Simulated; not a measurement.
# HgO: phonons with PBEsol

Crystal: HgO.

```
Hg O
1.0
     3.38139    0.00000    0.00000
     0.00000    3.38139    0.00000
     0.00000    0.00000    3.38139
Hg O
1 1
Direct
  0.50000 0.50000 0.50000
  0.00000 0.00000 0.00000
```

The cell was built by a generator and needn't be a form met in nature.

```json
{"Program": "unnamed code", "Task": "phonons", "Functional": "PBEsol", "Potentials or basis": "built-in PAW", "Cutoff": "420 eV (not typed: the program's choice for these potentials)", "k mesh": "6 × 6 × 6", "Occupations": "fermi-dirac, width 0.05 eV", "Spin": "no spin polarisation"}
```

```yaml
Band_gap_on_the_k_mesh: none (metal or under the smearing width)
Highest_phonon_frequency_at_Γ: 0 cm⁻¹
Most_unstable_mode: 224i cm⁻¹
```

Levels at points of the mesh, in eV from the Fermi level:
```
              k point  band 9  band 10  band 11  band 12  band 13  band 14  band 15  band 16  band 17
   (0.00, 0.00, 0.00)   -4.90    -4.90    -3.47    -0.58    -0.58    -0.58    11.52    11.52    11.52
  (0.00, 0.00, -0.50)   -5.31    -4.87    -3.37    -0.03    -0.03     2.06     3.13    11.44    11.44
 (0.00, -0.50, -0.50)   -5.16    -4.64    -2.05    -2.05    -0.21     0.17     6.29     6.29    12.05
  (-0.50, 0.00, 0.00)   -5.31    -4.87    -3.37    -0.03    -0.03     2.06     3.13    11.44    11.44
 (-0.50, 0.00, -0.50)   -5.16    -4.64    -2.05    -2.05    -0.21     0.17     6.29     6.29    12.05
(-0.50, -0.50, -0.50)   -4.63    -4.63    -0.48    -0.48    -0.48     2.64     4.98     4.98     4.98
```

Phonon frequencies in cm⁻¹ (negative: imaginary):
| q point | frequencies |
| --- | --- |
| (0.000, 0.000, 0.000) | -224 -224 -224 0 0 0 |

Run time: 3.6 s on 2 threads of Arm Neoverse V2, on a shared host, peak memory 0.38 GiB.

Caveat: some modes are imaginary. The run has no spin-orbit coupling, so splittings on Hg are missing.
